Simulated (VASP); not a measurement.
# O4C3H3 in VASP: relaxation of the atoms with PBE

Aim: the relaxation of the atoms of O4C3H3 with PBE.

All numbers are computed with VASP 6.6.1; they aren't measurements. Logs are shortened: lines on timing, memory, paths and dates and some standing lists are left out, and cuts for length are marked.

### Step 1. The molecule as given

The cell holds a molecule in a box, 10 atoms: a = 14.000 Å, b = 12.000 Å, c = 9.500 Å, α = 90.00°, β = 90.00°, γ = 90.00°.

### Step 2. Relaxation of the atoms, PBE, collinear spin, ferromagnetic start

File INCAR:

```
SYSTEM = H3C3O4
PREC     = Accurate       ! precision mode
ENCUT    = 450            ! plane-wave cutoff, eV
EDIFF    = 1E-6           ! SCF threshold, eV
ISMEAR   = 0              ! smearing method
SIGMA    = 0.01           ! smearing width, eV
LREAL    = Auto         
LASPH    = .TRUE.         ! aspherical terms in the spheres
NELM     = 100            ! most SCF steps
ALGO     = Normal         ! electronic algorithm
ISIF     = 2              ! what is computed and relaxed
LWAVE    = .FALSE.        ! write WAVECAR
LCHARG   = .FALSE.        ! write CHGCAR
ISPIN    = 2              ! spin polarisation
MAGMOM   = 0.1 0.1 0.1 0.1 0.1 0.1 0.1 0.1 0.1 0.1 ! initial moments
LORBIT   = 11             ! projections on sites
NUPDOWN  = 1              ! fixed moment
GGA      = PE             ! functional
IBRION   = 2              ! ionic algorithm
NSW      = 80             ! ionic steps
EDIFFG   = -0.01          ! ionic threshold
ISYM     = 0            
NCORE    = 2
```

File KPOINTS:

```
Automatic mesh
0
G
  1 1 1
  0 0 0
```

File POSCAR:

```
H3C3O4
1.0
   14.0000000000      0.0000000000      0.0000000000
    0.0000000000     12.0000000000      0.0000000000
    0.0000000000      0.0000000000      9.5000000000
O C H
4 3 3
Direct
    0.3833036359      0.4156601682      0.5000019326
    0.3377856537      0.5936976897      0.4999989974
    0.5818051733      0.3752541819      0.4999969514
    0.6647714823      0.5339712026      0.5000027495
    0.4017935268      0.5248139548      0.4999996313
    0.5023172608      0.5532459755      0.4999988120
    0.5823064095      0.4763437409      0.4999988085
    0.3135473361      0.4098502694      0.5000014061
    0.5183517405      0.6413566193      0.4999998273
    0.7140177812      0.4758061978      0.5000008840
```

Potentials or basis: VASP PAW PBE potentials, release 64 (O, C, H).

Launch:

```sh
> cat potpaw_PBE.64/O/POTCAR potpaw_PBE.64/C/POTCAR potpaw_PBE.64/H/POTCAR > POTCAR
> mpirun -np 4 vasp_gam > vasp.out
```

OUTCAR:

```text
SYSTEM = H3C3O4
   PREC = Accurate
   ENCUT = 450
   EDIFF = 1E-6
   ISMEAR = 0
   LREAL = Auto
   LASPH = .TRUE.
   NELM = 100
   ISIF = 2
   ISPIN = 2
   LORBIT = 11
   NUPDOWN = 1
   GGA = PE
   IBRION = 2
   NSW = 80
   EDIFFG = -0.01
   ISYM = 0

 ion  position               nearest neighbor table
   1  0.383  0.416  0.500-   8 0.98   5 1.34
   2  0.338  0.594  0.500-   5 1.22
   3  0.582  0.375  0.500-   7 1.21
   4  0.665  0.534  0.500-  10 0.98   7 1.35
   5  0.402  0.525  0.500-   2 1.22   1 1.34   6 1.45
   6  0.502  0.553  0.500-   9 1.08   5 1.45   7 1.45
   7  0.582  0.476  0.500-   3 1.21   4 1.35   6 1.45
   8  0.314  0.410  0.500-   1 0.98
   9  0.518  0.641  0.500-   6 1.08
  10  0.714  0.476  0.500-   4 0.98

IMPORTANT INFORMATION: All symmetrisations will be switched off!
NOSYMM: (Re-)initialisation of all symmetry stuff for point group C_1.

----------------------------------------------------------------------------------------

                                     Primitive cell

  volume of cell :    1596.0000

  direct lattice vectors                    reciprocal lattice vectors
    14.000000000  0.000000000  0.000000000     0.071428571  0.000000000  0.000000000
     0.000000000 12.000000000  0.000000000     0.000000000  0.083333333  0.000000000
     0.000000000  0.000000000  9.500000000     0.000000000  0.000000000  0.105263158

  length of vectors
    14.000000000 12.000000000  9.500000000     0.071428571  0.083333333  0.105263158

  position of ions in fractional coordinates (direct lattice)
     0.383303636  0.415660168  0.500001933
     0.337785654  0.593697690  0.499998997
     0.581805173  0.375254182  0.499996951
     0.664771482  0.533971203  0.500002749
     0.401793527  0.524813955  0.499999631
     0.502317261  0.553245975  0.499998812
     0.582306409  0.476343741  0.499998809
     0.313547336  0.409850269  0.500001406
     0.518351741  0.641356619  0.499999827
     0.714017781  0.475806198  0.500000884

  ion indices of the primitive-cell ions
   primitive index   ion index
                 1           1
                 2           2
                 3           3
                 4           4
                 5           5
                 6           6
                 7           7
                 8           8
                 9           9
                10          10

----------------------------------------------------------------------------------------

 KPOINTS: Automatic mesh

Automatic generation of k-mesh.
 Grid dimensions read from file:
 generate k-points for:    1    1    1

 Generating k-lattice:

  Cartesian coordinates                     Fractional coordinates (reciprocal lattice)
     0.071428571  0.000000000  0.000000000     1.000000000  0.000000000  0.000000000
     0.000000000  0.083333333  0.000000000     0.000000000  1.000000000  0.000000000
     0.000000000  0.000000000  0.105263158     0.000000000  0.000000000  1.000000000

  Length of vectors
     0.071428571  0.083333333  0.105263158

  Shift w.r.t. Gamma in fractional coordinates (k-lattice)
     0.000000000  0.000000000  0.000000000

 Subroutine IBZKPT returns following result:
 ===========================================

 Found      1 irreducible k-points:

 Following reciprocal coordinates:
            Coordinates               Weight
  0.000000  0.000000  0.000000      1.000000
   k-points           NKPTS =      1   k-points in BZ     NKDIM =      1   number of bands    NBANDS=     26
   number of dos      NEDOS =    301   number of ions     NIONS =     10
   total plane-waves  NPLWV = 576240
   dimension x,y,z NGX =    98 NGY =   84 NGZ =   70
   dimension x,y,z NGXF=   196 NGYF=  168 NGZF=  140
   ions per type =               4   3   3
   NGX,Y,Z   is equivalent  to a cutoff of  11.64, 11.64, 12.25 a.u.
   NGXF,Y,Z  is equivalent  to a cutoff of  23.27, 23.27, 24.50 a.u.
 SYSTEM =  H3C3O4
   PREC   = accura    normal or accurate (medium, high low for compatibility)
   ISTART =      0    job   : 0-new  1-cont  2-samecut
   ICHARG =      2    charge: 1-file 2-atom 10-const
   ISPIN  =      2    spin polarized calculation?
   LNONCOLLINEAR =      F non collinear calculations
   LSORBIT =      F    spin-orbit coupling
   LASPH  =      T    aspherical Exc in radial PAW
   ENCUT  =  450.0 eV  33.07 Ry    5.75 a.u.  24.22 20.76 16.43*2*pi/ulx,y,z
   NELM   =    100;   NELMIN=  2; NELMDL= -5     # of ELM steps
   EDIFF  = 0.1E-05   stopping-criterion for ELM
   LREAL  =      T    real-space projection
   EDIFFG = -.1E-01   stopping-criterion for IOM
   NSW    =     80    number of steps for IOM
   IBRION =      2    ionic relax: 0-MD 1-quasi-New 2-CG
   NFREE  =      1    steps in history (QN), initial steepest desc. (CG)
   ISIF   =      2    stress and relaxation
   ISYM   =      0    0-nonsym 1-usesym 2-fastsym
   POTIM  = 0.5000    time-step for ionic-motion
   TEBEG  =    0.0;   TEEND  =   0.0 temperature during run
   PSTRESS=    0.0 pullay stress
   NELECT =      39.0000    total number of electrons
   NUPDOWN=       1.0000    fix difference up-down
   EMIN   =  10.00;   EMAX   =-10.00  energy-range for DOS
   EFERMI =   0.00;   METHOD = LEGACY
   ISMEAR =     0;   SIGMA  =   0.01  broadening in eV -4-tet -1-fermi 0-gaus
   EFERMI_NEDOS =   21; number of points for ismear=-14 and -15
   IALGO  =     38    algorithm
   IMIX   =      4    mixing-type and parameters
     AMIX     =   0.40;   BMIX     =  1.00
     AMIX_MAG =   1.60;   BMIX_MAG =  1.00
  volume/ion in A,a.u.               =     159.60      1077.03
  Fermi-wavevector in a.u.,A,eV,Ry     =   0.475064  0.897741  3.070641  0.225686
  Thomas-Fermi vector in A             =   1.469704
   LORBIT       =     11    0 simple, 1 ext, 2 COOP (PROOUT), +10 PAW based schemes
   GGA     = PE    functional components
   LHFCALC =     F    Hartree Fock is set to
   AEXX    =    0.0000 exact exchange contribution
   IVDW    =     0    specifies the selected vdW correction
   LEPSILON=     F    determine dielectric tensor
   LRPA    =     F    only Hartree local field effects (RPA)
 conjugate gradient relaxation of ions
 spin polarized calculation
 Gauss-broadening in eV      SIGMA  =   0.01
  energy-cutoff  :      450.00
  volume of cell :     1596.00
 maximum number of plane-waves:     17297
 NGX is ok and might be reduce to    98
   NGX = 49   NGY = 41   NGZ = 33

--------------------------------------- Ionic step        1  -------------------------------------------

 number of electron      38.9999993 magnetization       0.9999999

 Free energy of the ion-electron system (eV)
  ---------------------------------------------------
  ext. energy  EPLUGINS =         0.00000000
  ---------------------------------------------------
  free energy    TOTEN  =       -63.93827438 eV

  energy without entropy =      -63.93827438  energy(sigma->0) =      -63.93827438

------------------------ aborting loop because EDIFF is reached ----------------------------------------

  FORCE on cell =-STRESS in cart. coord.  units (eV):
  Direction    XX          YY          ZZ          XY          YZ          ZX
  --------------------------------------------------------------------------------------
  -------------------------------------------------------------------------------------
  Total        2.6373979      4.0231507     -0.9180705      0.4885376      0.0000150      0.0000463
  in kB        2.6476060      4.0387224     -0.9216239      0.4904285      0.0000151      0.0000465
  external PRESSURE =       1.9215682 kB  Pullay stress =       0.0000000 kB
[... 113 lines left out ...]
  FREE ENERGIE OF THE ION-ELECTRON SYSTEM (eV)
  ---------------------------------------------------
  free  energy   TOTEN  =       -63.9763610823 eV

  energy  without entropy=      -63.9763610823  energy(sigma->0) =      -63.97636108

[... ionic steps 4 to 33 ...]

--------------------------------------- Ionic step       34  -------------------------------------------

 number of electron      38.9999985 magnetization       1.0000000

------------------------ aborting loop because EDIFF is reached ----------------------------------------

  FORCE on cell =-STRESS in cart. coord.  units (eV):
  Direction    XX          YY          ZZ          XY          YZ          ZX
  --------------------------------------------------------------------------------------
  -------------------------------------------------------------------------------------
  Total       -0.8258102     -0.7822166     -0.9223355     -0.0096132      0.0000041      0.0000028
  in kB       -0.8290065     -0.7852442     -0.9259054     -0.0096504      0.0000041      0.0000028
  external PRESSURE =      -0.8467187 kB  Pullay stress =       0.0000000 kB
[... 73 lines left out ...]
  energy  without entropy=      -64.0131197718  energy(sigma->0) =      -64.01311977

--------------------------------------- Ionic step       36  -------------------------------------------

 number of electron      38.9999985 magnetization       1.0000000

 Free energy of the ion-electron system (eV)
  ---------------------------------------------------
  ext. energy  EPLUGINS =         0.00000000
  ---------------------------------------------------
  free energy    TOTEN  =       -64.01312408 eV

  energy without entropy =      -64.01312408  energy(sigma->0) =      -64.01312408

 E-fermi :  -6.5068     XC(G=0):  -0.9879

 val. band max:       -6.5636495709   @ k =   0.0000   0.0000   0.0000
 cond. band min:      -5.2337098596   @ k =   0.0000   0.0000   0.0000
 fundamental gap:      1.3299397113
 Fermi energy:        -6.6119412601

 spin component 1

 k-point     1 :       0.0000    0.0000    0.0000
  band No.  band energies     occupation
      1     -27.9192      1.00000
      2     -27.7667      1.00000
      3     -25.6186      1.00000
      4     -25.5378      1.00000
      5     -19.8857      1.00000
      6     -16.5791      1.00000
[... 18 lines left out ...]
     25       0.3841      0.00000
     26       0.7268      0.00000
 Fermi energy:        -6.5067793560

 spin component 2

 k-point     1 :       0.0000    0.0000    0.0000
  band No.  band energies     occupation
      1     -27.8591      1.00000
      2     -27.7153      1.00000
      3     -25.4953      1.00000
      4     -25.4116      1.00000
      5     -19.3455      1.00000
      6     -16.5097      1.00000
[... 55 lines left out ...]
  FREE ENERGIE OF THE ION-ELECTRON SYSTEM (eV)
  ---------------------------------------------------
  free  energy   TOTEN  =       -64.0131240794 eV

  energy  without entropy=      -64.0131240794  energy(sigma->0) =      -64.01312408

 reached required accuracy - stopping structural energy minimisation

 total charge

# of ion       s       p       d       tot
------------------------------------------
    1        1.586   3.594   0.000   5.180
    2        1.601   3.521   0.000   5.122
    3        1.603   3.525   0.000   5.128
    4        1.584   3.590   0.000   5.174
    5        0.866   1.710   0.000   2.576
    6        0.870   1.694   0.000   2.563
    7        0.867   1.707   0.000   2.574
    8        0.609   0.113   0.000   0.723
    9        0.637   0.048   0.000   0.685
   10        0.610   0.113   0.000   0.723
--------------------------------------------------
tot         10.834  19.614   0.000  30.448

 magnetization (x)

# of ion       s       p       d       tot
------------------------------------------
    1       -0.000   0.011   0.000   0.010
    2        0.002   0.126   0.000   0.128
    3        0.002   0.114   0.000   0.115
    4       -0.000   0.019   0.000   0.019
    5       -0.005  -0.024   0.000  -0.030
    6        0.022   0.353   0.000   0.375
    7       -0.005  -0.023   0.000  -0.028
    8       -0.001   0.000   0.000  -0.000
    9       -0.012   0.005   0.000  -0.007
   10       -0.001   0.000   0.000  -0.000
--------------------------------------------------
tot          0.001   0.582   0.000   0.583
```

Run time: 39 min. Hardware: 4 MPI ranks of Intel Xeon Platinum 8375C at 2.90GHz (Ice Lake), shared host; peak memory 0.51 GiB.

What came out:

* Free energy: -64.0131 eV
* Energy gained by relaxing: 7.5 meV/atom
* Ionic steps: 36
* Largest force after relaxing: 0.009 eV/Å
* Net moment: 1.00 μB per cell
* Site moments: O +0.01, +0.13, +0.12, +0.02; C -0.03, +0.38; H -0.00, -0.01 μB
* Valence electrons inside the program's atomic spheres: O 5.18, 5.12, 5.13, 5.17; C 2.58, 2.56, 2.57; H 0.72, 0.69

Forces on the atoms (eV/Å):
```
O   -0.001  0.000  0.000
O   -0.006 -0.001  0.000
O    0.002 -0.006  0.000
O   -0.003 -0.001  0.000
C   -0.001  0.008  0.000
C    0.003  0.003  0.000
C   -0.001 -0.008  0.000
H    0.002 -0.003  0.000
H    0.001 -0.001  0.000
H    0.002  0.008  0.000
```

Step by step:
| step | energy change (eV) | largest force (eV/Å) | pressure (GPa) |
| --- | --- | --- | --- |
| 1 | 0.0000 | 1.2926 | 0.19 |
| 2 | 0.2388 | 3.6760 | -0.42 |
| 3 | -0.0381 | 0.7301 | 0.01 |
| 4 | -0.0220 | 1.5250 | -0.09 |
| 5 | -0.0542 | 0.3173 | -0.04 |
| 6 | -0.0620 | 0.2720 | -0.07 |
| 7 | -0.0620 | 0.2987 | -0.07 |
| 8 | -0.0673 | 0.2597 | -0.07 |
| 9 | -0.0694 | 0.3277 | -0.07 |
| 10 | -0.0730 | 0.1227 | -0.08 |
| 11 | -0.0730 | 0.1256 | -0.09 |
| 12 | -0.0734 | 0.0590 | -0.09 |
| 13 | -0.0734 | 0.0592 | -0.09 |
| 14 | -0.0736 | 0.0513 | -0.09 |
| 15 | -0.0738 | 0.0438 | -0.09 |
| 16 | -0.0739 | 0.0431 | -0.08 |
| 17 | -0.0740 | 0.0681 | -0.08 |
| 18 | -0.0741 | 0.0446 | -0.08 |
| 19 | -0.0741 | 0.0362 | -0.08 |
| 20 | -0.0741 | 0.0887 | -0.08 |
| 21 | -0.0741 | 0.0664 | -0.08 |
| 22 | -0.0742 | 0.0353 | -0.08 |
| 23 | -0.0743 | 0.0383 | -0.08 |
| 24 | -0.0743 | 0.0235 | -0.08 |
| 25 | -0.0744 | 0.0412 | -0.08 |
| 26 | -0.0744 | 0.0321 | -0.08 |
| 27 | -0.0745 | 0.0409 | -0.08 |
| 28 | -0.0746 | 0.0434 | -0.08 |
| 29 | -0.0746 | 0.0438 | -0.08 |
| 30 | -0.0747 | 0.0298 | -0.09 |
| 31 | -0.0747 | 0.0426 | -0.09 |
| 32 | -0.0748 | 0.0362 | -0.09 |
| 33 | -0.0748 | 0.0329 | -0.09 |
| 34 | -0.0748 | 0.0125 | -0.08 |
| 35 | -0.0748 | 0.0149 | -0.08 |
| 36 | -0.0748 | 0.0085 | -0.08 |

Final structure:
```xyz
10
Lattice="14.0000 0.0000 0.0000 0.0000 12.0000 0.0000 0.0000 0.0000 9.5000" Properties=species:S:1:pos:R:3 pbc="T T T"
O     5.3286    4.9609    4.7500
O     4.7440    7.1620    4.7500
O     8.1237    4.4862    4.7500
O     9.3457    6.4148    4.7500
C     5.6131    6.2877    4.7500
C     7.0316    6.6331    4.7500
C     8.1656    5.7104    4.7500
H     4.3500    4.8986    4.7500
H     7.2373    7.7022    4.7500
H    10.0605    5.7441    4.7500
```

Caveat: the cutoff is under 1.25 times the usual one of these potentials, so pressure, stress and relaxed cells hold a basis-set (Pulay) error; the standard files for N, O and F lose accuracy on very short bonds; the total moment is fixed, so each spin has its own Fermi level.
